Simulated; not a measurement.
A trial form of In2GaAs3

Method: DFT PBE, scalar-relativistic, plane waves, PAW. Cutoff 420 eV, Gaussian smearing, Γ-centred meshes. Cell and atoms relax first on a coarse mesh, the cell is then made exact in the group found at 0.06 to 0.08 Å, and last on a converged mesh; the steps can't lower the symmetry of their start. No spin polarisation.

The guess for In2GaAs3 was proposed by analogy with related compounds (P3m1, No. 156). Its size is a guess.

```cif
data_structure
_symmetry_space_group_name_H-M 'P3m1'
_symmetry_Int_Tables_number 156
_cell_length_a 4.1900
_cell_length_b 4.1900
_cell_length_c 10.2700
_cell_angle_alpha 90.000
_cell_angle_beta 90.000
_cell_angle_gamma 120.000
_cell_volume 156.15
loop_
_atom_site_label
_atom_site_type_symbol
_atom_site_symmetry_multiplicity
_atom_site_Wyckoff_symbol
_atom_site_fract_x
_atom_site_fract_y
_atom_site_fract_z
_atom_site_occupancy
In1 In 1 b 0.33333 0.66667 0.33330 1
In2 In 1 c 0.66667 0.33333 0.66670 1
Ga1 Ga 1 a 0.00000 0.00000 0.00000 1
As1 As 1 a 0.00000 0.00000 0.25000 1
As2 As 1 c 0.66667 0.33333 0.91670 1
As3 As 1 b 0.33333 0.66667 0.58330 1
```

Energies over the elements count from the elements' standard structures at the same level, with no fitted energy shifts.

Task: Where does the relaxation end?

Result: The symmetry stays P3m1 (No. 156). The volume per atom grows by 6.2 %, from 26.0 to 27.6 Å³. The shortest distance goes from 2.57 Å (Ga–As and In–As) to 2.49 Å (Ga–As). Conventional cell: a = 4.272 Å, c = 10.494 Å. In on its first site is surrounded by 4 As at 2.64–2.67 Å; around In on its second site lie 4 As at 2.64–2.68 Å; Ga has 4 As at 2.49–2.58 Å; As on its first site has 1 Ga at 2.49 Å and 3 In at 2.64 Å; As on its second site is surrounded by 3 Ga at 2.58 Å and 1 In at 2.68 Å; 1 more site not described.

```cif
data_structure
_symmetry_space_group_name_H-M 'P 1'
_symmetry_Int_Tables_number 1
_cell_length_a 4.2724
_cell_length_b 4.2724
_cell_length_c 10.4939
_cell_angle_alpha 90.000
_cell_angle_beta 90.000
_cell_angle_gamma 120.000
_cell_volume 165.89
loop_
_atom_site_label
_atom_site_type_symbol
_atom_site_fract_x
_atom_site_fract_y
_atom_site_fract_z
_atom_site_occupancy
In1 In 0.33333 0.66667 0.32800 1
In2 In 0.66667 0.33333 0.67312 1
Ga1 Ga 0.00000 0.00000 0.00058 1
As1 As 0.00000 0.00000 0.23764 1
As2 As 0.66667 0.33333 0.92851 1
As3 As 0.33333 0.66667 0.58216 1
```

Task: How does it come out in energy, and is it a metal?

Result: The formation energy is −0.26 eV/atom. The gap on the 12×12×4 mesh of the 6-atom cell is 0 eV (the bands meet within 0.015 eV).

The last run used Gaussian smearing of 0.10 eV. The zero gap may come from the functional, which often closes small gaps. The reference form of As is held partly by dispersion forces, which this level lacks. Symmetry constrained the relaxation, so the result can be a saddle point. Another cell of the same search, in Imm2, lies 14 meV/atom lower, so this cell isn't the stable form at this level.

Cost: 3 of the runs behind this (PBE cell relaxation; inputs of 6 atoms) took 48 s to 8.9 min of wall time each, on one thread of Intel Xeon at 2.7 GHz. Launch command: `dft run input.yaml --threads 1 --pin off --max-ram 2560MiB --backend cpu --events-out ev --progress --plain --runs-dir out`. The hosts were shared, so the times are rough. The program was a development build.
